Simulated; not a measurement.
An input:

```yaml
crystal:
  lattice:
    - [-4.7356019808, 4.7356019808, 2.5856386815]
    - [4.7356019808, -4.7356019808, 2.5856386815]
    - [4.7356019808, 4.7356019808, -2.5856386815]
  atoms:
    - { symbol: Cs, position: [0.0, 0.0, 0.0] }
    - { symbol: Cs, position: [0.75, 0.25, 0.5] }
hamiltonian:
  xc: pbesol
  pseudopotentials:
    kind: paw
    paw:
      Cs: "pseudopotentials/Cs.paw"
basis:
  ecutwfc: 420
  fft_grid_basis: typed
kpoints:
  mp_grid: { grid: [7, 7, 5], shift: [0, 0, 0] }
magnetization:
  spin_polarized: false
scf:
  occupations: { method: fermi_dirac, width: 0.1 }
relax:
  max_steps: 60
  f_tol: 0.01
  cell: {}
```

and its output:

```
Warning: the record states the generating functional pbe (its physics header spells it `PBE`), which answers neither for hamiltonian.xc's functional nor for the pbesol family's — results may be inconsistent (PPs are generated against a specific XC)
Warning: crystal.symmetry: narrowed to the stabiliser of the k-point mesh — unitary ops 16 → 4; excluded 12 operations that carry a point of the 7×7×5 mesh (shift [0, 0, 0]) off the mesh (the run samples exactly the mesh kpoints.mp_grid names, as under crystal.symmetry.detect: false, and its converged state has the mesh's symmetry, not the crystal's; ε∞, the Born charges and the force constants of a linear response (`dielectric:` by the response, `phonons.method: dfpt`) are averaged over those of the crystal's operations that the state keeps within a tolerance, where `mesh_tensors`, `unaveraged_element` or `gamma_mean_max_change_ev_ang2` stands beside them; a row that `dielectric.field_direction` solves alone is averaged likewise, with nothing beside; a Γ-centred mesh of equal divisions is mapped onto itself by every operation and keeps the whole group, as does a half-shifted one under kpoints.further_shifts: images)
Engine: dft, aarch64-unknown-linux-gnu
Pseudopotentials: kind: paw
Pseudopotential: Cs, paw, valence charge 9, recommended cutoff 420 eV (normal) 
Functional definition: PBEsol
  exchange = pbesol_x
  correlation = pbesol_c
Crystal: 2 atoms, lattice volume = 231.941 Å³
Basis set: ecut = 420 eV, 4505 PW (Γ), exchange–correlation on 96×96×96 points (8 copies of the dense FFT grid, shifted against one another)
Bands: 13, of which v1, the nominal top of the filled ones, is band 9 counted from 1 (8 counted from 0)
Symmetry: 4 space group operations
k-points: 72 of 245
Non-local potential: Cs, projectors of the file, l = 0: 3, l = 1: 2, l = 2: 2, l = 3: 2
PAW form: soft (Blöchl's): semilocal exchange-correlation on the pseudo side does not see the compensation charge
PAW frozen core: Cs, regenerated for the run's functional, and the local potential with it (the file was generated under x = pbe(κ = 0.804, μ = 0.2195149727645171), c = pbe(β = 0.06672455060314922))
PAW one-centre angular grid: Cs, 194 points (default); XC on 64 Gauss nodes
Initial density: superposition of atomic densities (neutral atoms: chi_scale 0, normalization atom), corrected by the library's trained network
Initial wavefunctions: pseudopotential atomic-orbital guess
Functional: x = pbesol(κ = 0.804, μ = 0.12345679012345678), c = pbesol(β = 0.046)
SCF iter   1: F=—  HF=-11171.509371 eV  |F-HF|=—  |Δ(HF+E_count)|=         —  Δρ=6.63e-4  dr2=1.23e-3  ethr=1.77e-3  ⟨swp⟩=6.3  Hψ=6193  notcnv=0
SCF iter   2: F=—  HF=-11171.510254 eV  |F-HF|=—  |Δ(HF+E_count)|=   8.83e-4  Δρ=4.14e-4  dr2=6.53e-4  ethr=6.84e-6  ⟨swp⟩=2.3  Hψ=2214  notcnv=0
SCF iter   3: F=—  HF=-11171.510664 eV  |F-HF|=—  |Δ(HF+E_count)|=   4.11e-4  Δρ=1.31e-4  dr2=1.25e-4  ethr=3.63e-6  ⟨swp⟩=2.8  Hψ=1653  notcnv=0
SCF iter   4: F=—  HF=-11171.510688 eV  |F-HF|=—  |Δ(HF+E_count)|=   2.36e-5  Δρ=5.32e-5  dr2=2.07e-5  ethr=6.95e-7  ⟨swp⟩=1.9  Hψ=1356  notcnv=0
SCF iter   5: F=—  HF=-11171.510693 eV  |F-HF|=—  |Δ(HF+E_count)|=   4.69e-6  Δρ=1.80e-5  dr2=9.64e-7  ethr=1.15e-7  ⟨swp⟩=2.2  Hψ=1581  notcnv=0
SCF iter   6: F=-11171.510694 eV  HF=-11171.510694 eV  |F-HF|=4.19e-8  |Δ(HF+E_count)|=   1.12e-6  Δρ=3.07e-6  dr2=4.33e-8  ethr=5.56e-10  ⟨swp⟩=3.1  Hψ=4123  notcnv=0
SCF 1 converged in 6 iterations: F = -11171.510694 eV  dr2 = 4.33e-8
relax step   1: F+E_penalty+E_count = -11171.51069374 eV  Δ(F+E_penalty+E_count) = +0.000e0 eV  max|allowed force component| = 3.284e-5 eV/Å  Δτ_max = 0.0000 Å  P = -0.036 GPa  Ω = 231.941 Å³  (6 SCF iters, dr2 threshold 1.00e-7 eV, accepted)
Crystal: 2 atoms, lattice volume = 231.598 Å³
...
SCF 3 converged in 5 iterations: F = -11171.511524 eV  dr2 = 6.67e-9
relax step   3: F+E_penalty+E_count = -11171.51152442 eV  Δ(F+E_penalty+E_count) = -7.313e-4 eV  max|allowed force component| = 4.891e-4 eV/Å  Δτ_max = 0.0035 Å  P = +0.008 GPa  Ω = 226.457 Å³  energy of the carried Pulay correction = +6.738e-6 eV  (5 SCF iters, dr2 threshold 7.72e-9 eV, accepted)
Initial wavefunctions: pseudopotential atomic-orbital guess (no wavefunctions were taken with the density)
iter 1 solved again at ethr=9.12e-8 eV; its pass at ethr=3.10e-3 eV (dr2=1.64e-5 eV) is discarded
SCF iter   1: F=—  HF=-11171.511517 eV  |F-HF|=—  |Δ(HF+E_count)|=         —  Δρ=1.24e-6  dr2=7.13e-9  ethr=9.12e-8  ⟨swp⟩=4.2  Hψ=9651  notcnv=0
SCF iter   2: F=—  HF=-11171.511519 eV  |F-HF|=—  |Δ(HF+E_count)|=   1.91e-6  Δρ=8.29e-7  dr2=3.71e-9  ethr=3.96e-11  ⟨swp⟩=2.7  Hψ=1765  notcnv=0
SCF iter   3: F=—  HF=-11171.511519 eV  |F-HF|=—  |Δ(HF+E_count)|=   2.90e-9  Δρ=2.72e-7  dr2=5.74e-10  ethr=2.06e-11  ⟨swp⟩=2.3  Hψ=1260  notcnv=0
SCF iter   4: F=—  HF=-11171.511519 eV  |F-HF|=—  |Δ(HF+E_count)|=  2.47e-10  Δρ=9.85e-8  dr2=6.85e-11  ethr=3.19e-12  ⟨swp⟩=2.9  Hψ=1586  notcnv=0
SCF iter   5: F=-11171.511519 eV  HF=-11171.511519 eV  |F-HF|=0.00e0  |Δ(HF+E_count)|=  1.82e-12  Δρ=3.64e-8  dr2=3.91e-12  ethr=1.00e-12  ⟨swp⟩=5.9  Hψ=4147  notcnv=0
SCF 4 converged in 5 iterations: F = -11171.511519 eV  dr2 = 3.91e-12
relax step   4: F+E_penalty+E_count = -11171.51151865 eV  Δ(F+E_penalty+E_count) = +5.769e-6 eV  max|allowed force component| = 4.878e-4 eV/Å  Δτ_max = 0.0000 Å  P = +0.008 GPa  Ω = 226.457 Å³  stress off target by 2.54e-2 GPa  SCF on the basis re-selected at this cell (its energy is not comparable with the rows above)  (5 SCF iters)
basis re-selected at this cell: Δ(F+E_penalty+E_count) = +5.769e-6 eV, ΔP = -0.000 GPa vs the last step (what re-selecting the basis moved, of the pressure what is left beyond the Pulay correction that the steps carried, after the strain that the cell walked since its last selection, with what the two solves' SCF thresholds leave and, on support functions, any second-order correction that the steps lacked; it is no measure of the basis error at this ecutwfc). This SCF's stress stands 2.54e-2 GPa from its target on what of the cell is left free (relax.cell.stress_tol is 5.00e-2 GPa) and its largest allowed force component is 4.88e-4 eV/Å (relax.f_tol is 1.00e-2 eV/Å): within both
SCF converged after 5 iterations
Free energy (F): -11171.511519 eV
Harris-Foulkes:  -11171.511519 eV  (|F-HF|=0.00e0)
Internal energy: -11171.434974 eV  (E = F + TS)
E sigma→0 (E₀):  -11171.473246 eV
Entropy (-TS):   -0.076545 eV (-38.273 meV/atom)
Fermi energy:    2.224076 eV
--- Per-component energies (eV) ---
  E_band       = -185.295657
  E_kinetic    = 281.843849
  E_local      = -797.176555  (includes V_loc(G=0)·N_el)
  E_nonlocal   = 62.602998
  E_hartree    = 279.784241
  E_xc         = -342.509644
  E_vxc        = -248.426352  (∫ρ·V_xc dr)
  E_paw        = -9967.164007  (= ΣΔE_a)
  E_vpaw       = -43.708101  (= ΣTr[D̂ρ^β])
  E_aug_tail   = -0.000003  (compensation charges beyond the density's cutoff)
  E_ewald      = -689.104172
  E_core_change = 0.288320  (= ΣΔE_core)
  E_smearing   = -0.076545  (= −TS)
  E_closure    = -0.000000  (closes the sum)
  Σ components = -11171.511519   (vs F -11171.511519, Δ=0.00e0)
--- Forces (eV/Å), atoms counted from 1 ---
  atom   1  Cs     0.00048778    -0.00048778    -0.00000000
  atom   2  Cs    -0.00048778     0.00048778     0.00000000
  max |Σ_I F_I| component: 0.00e0 eV/Å
--- Stress (GPa, compression-positive) ---
        0.005808       0.012199      -0.007247
        0.012199       0.005808      -0.007247
       -0.007247      -0.007247       0.011062
  P = ⅓ Tr σ = 0.0076 GPa (0.076 kbar)
--- Relaxed structure (3 steps of the walk, 3 accepted, 1 SCFs on fresh bases) ---
  F+E_penalty+E_count = -11171.51151865 eV   max|allowed force component| = 4.878e-4 eV/Å   (the final SCF, on the basis selected at the relaxed cell)
  cell:  # Å, volume = 226.4574 Å³
    - [-4.700805445957182, 4.685061701568023, 2.551539938431449]
    - [4.685061701568023, -4.700805445957182, 2.551539938431449]
    - [4.7359858885227775, 4.7359858885227775, -2.580374635115077]
  atoms:
    - { symbol: Cs, position: [-0.0002690570567002874, 0.0002690570567002874, 0.0] }
    - { symbol: Cs, position: [0.7502690570567002, 0.24973094294329973, 0.5] }
```

Run time: the PBEsol relaxation behind this (2 atoms in its input) took 25 s of wall time on 2 threads (processor not recorded). The program was a development build.
